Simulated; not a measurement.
Two states of LiVO2

```yaml
crystal:
  lattice:
    - [4.91819, 0.00000, 0.00000]
    - [-0.95207, 5.17538, 0.00000]
    - [0.00000, 0.00000, 18.22979]
  atoms:
    - { symbol: V, position: [0.64665, 0.45738, 0.49237] }
    - { symbol: O, position: [0.03557, 0.69105, 0.50641] }
    - { symbol: O, position: [0.32543, 0.25452, 0.46627] }
    - { symbol: Li, position: [0.42006, 0.95337, 0.53373] }
```

Level: r2SCAN, dipole correction along c; 500 eV; 4×4×1 Γ-centred mesh; fermi-dirac occupations (width 0.1 eV); the program, fixed geometry.

State A: no moments (collinear spin). State B: V1 up, O2 down (collinear spin).

Question: Which state is lower, and how do they differ?

Answer: State B is lower by 312.7 meV an atom at zero smearing; in free energy at this smearing B lies -301.7 meV an atom from A.

```
state  free energy (meV/atom)  largest moment in a small sphere (μB)  net moment (μB/cell)  gap on mesh (eV)  pressure (GPa)  largest force (eV/Å)
    A                   301.7                                   0.00                  0.00              0.14            -2.7                  5.15
    B                     0.0                                   1.54                  2.00              0.24            -2.4                  4.40
```

Origin: a slab in vacuum, so it need not be a known compound. Caveats: the exchange-correlation potential is rough where the density is thin; semilocal functionals often miss the gap of such magnets; the k mesh is coarse if the cell is a metal; atoms or cell far from equilibrium; the gap is not wide against the smearing; stress is the mean over slab and vacuum; the input typed no starting moments.

Cost: of two timed runs behind this (inputs of 4 atoms), the shorter took 96 s of wall time and the longer 2.7 min, on one thread (processor not recorded). The program was a development build.
